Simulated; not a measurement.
Ba2C (1H layer), DFT, r2SCAN, all-electron LAPW, scalar-relativistic, on 2 threads of Arm Neoverse V2 (shared host).

Command: `dft run input.yaml --threads 2 --pin off --max-ram 4096MiB --backend cpu --events-out ev --progress --plain --runs-dir out`

```yaml
crystal:
  lattice:
    - [4.026753408, 0.0, 0.0]
    - [-2.013376704, 3.4872707461, 0.0]
    - [0.0, 0.0, 19.1305]
  atoms:
    - { symbol: C, position: [0.0, 0.0, 0.5] }
    - { symbol: Ba, position: [0.3333333333, 0.6666666667, 0.5818208529] }
    - { symbol: Ba, position: [0.3333333333, 0.6666666667, 0.4181791471] }
kpoints:
  mp_grid: { grid: [12, 12, 1] }
  band_path:
    path:
      - [0.0, 0.0, 0.0]
      - [0.5, 0.0, 0.0]
      - [0.3333333333, 0.3333333333, 0.0]
      - [0.0, 0.0, 0.0]
      - [0.0, 0.0, 0.5]
      - [0.5, 0.0, 0.5]
      - [0.3333333333, 0.3333333333, 0.5]
      - [0.0, 0.0, 0.5]
      - [0.5, 0.0, 0.5]
    npoints: 14
scf:
  occupations: { method: fermi_dirac, width: 0.02 }
hamiltonian:
  xc: r2scan
  pseudopotentials: { kind: all_electron, lapw: { basis_error: 0.001 } }
output:
  forces: true
  stress: true
  eigenvalues: true
  populations: true
  dos: { projected: true, de: 0.2, e_range: [-14, 8] }
efield:
  axis: 3
  amplitude: 0
  dipole_correction: true
```

**Question.** How large is the problem that the program sets up?

**Answer.** 19 irreducible k-points, 1427 plane waves at Γ, 38 bands.

**Question.** About how long does it take, and how much memory?

**Answer.** 64 s of wall time for 15 SCF iterations, with a peak of 0.5 GiB. Times on shared machines scatter by tens of per cent.
